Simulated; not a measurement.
Computed with DFT PBE, scalar-relativistic, plane waves, PAW. Settings: cutoff 420 eV, Γ-centred meshes spaced at most about 0.3 Å⁻¹ (2π included), Gaussian smearing. No spin polarisation.

These are static total energies at zero pressure.

Two forms of SiGe2 were relaxed alike.

A.

```cif
data_structure
_symmetry_space_group_name_H-M 'Imma'
_symmetry_Int_Tables_number 74
_cell_length_a 3.9943
_cell_length_b 11.9918
_cell_length_c 5.6549
_cell_angle_alpha 90.000
_cell_angle_beta 90.000
_cell_angle_gamma 90.000
_cell_volume 270.86
loop_
_atom_site_label
_atom_site_type_symbol
_atom_site_symmetry_multiplicity
_atom_site_Wyckoff_symbol
_atom_site_fract_x
_atom_site_fract_y
_atom_site_fract_z
_atom_site_occupancy
Si1 Si 4 e 0.50000 0.25000 0.63297 1
Ge1 Ge 8 h 0.00000 0.41332 0.12076 1
```

B.

```cif
data_structure
_symmetry_space_group_name_H-M 'Imma'
_symmetry_Int_Tables_number 74
_cell_length_a 3.9932
_cell_length_b 3.9984
_cell_length_c 16.9698
_cell_angle_alpha 90.000
_cell_angle_beta 90.000
_cell_angle_gamma 90.000
_cell_volume 270.95
loop_
_atom_site_label
_atom_site_type_symbol
_atom_site_symmetry_multiplicity
_atom_site_Wyckoff_symbol
_atom_site_fract_x
_atom_site_fract_y
_atom_site_fract_z
_atom_site_occupancy
Si1 Si 4 e 0.00000 0.25000 0.71096 1
Ge1 Ge 4 e 0.00000 0.75000 0.62891 1
Ge2 Ge 4 e 0.50000 0.75000 0.54281 1
```

Question: Which placement of the atoms is lower in energy, and by how much?

Answer: They are level within the accuracy (1 meV/atom apart, with A the lower in these runs). The two share one framework of sites and differ in which element sits where. A has Si and Ge ordered on diamond sites, space group Imma (No. 74), 22.6 Å³/atom and a gap of 0.41 eV on its mesh; B has Si and Ge ordered on diamond sites, space group Imma (No. 74), 22.6 Å³/atom and a gap of 0.41 eV. Counting Ge atoms around Si (those within 1.25 times the shortest such distance or 1.15 times the sum of covalent radii, 1.27 where that leaves under three), A and B both have Si 2. In A, Si has 2 Si at 2.40 Å and 2 Ge at 2.43 Å; around Ge lie 1 Si at 2.43 Å and 3 Ge at 2.47–2.49 Å. In B, Si is surrounded by 2 Si at 2.40 Å and 2 Ge at 2.44 Å; Ge on its first site is surrounded by 2 Si at 2.44 Å and 2 Ge at 2.47 Å; Ge on its second site is surrounded by 4 Ge at 2.47 Å. Both come from invented guesses.

Kohn–Sham gaps at this level usually fall short of measured ones.
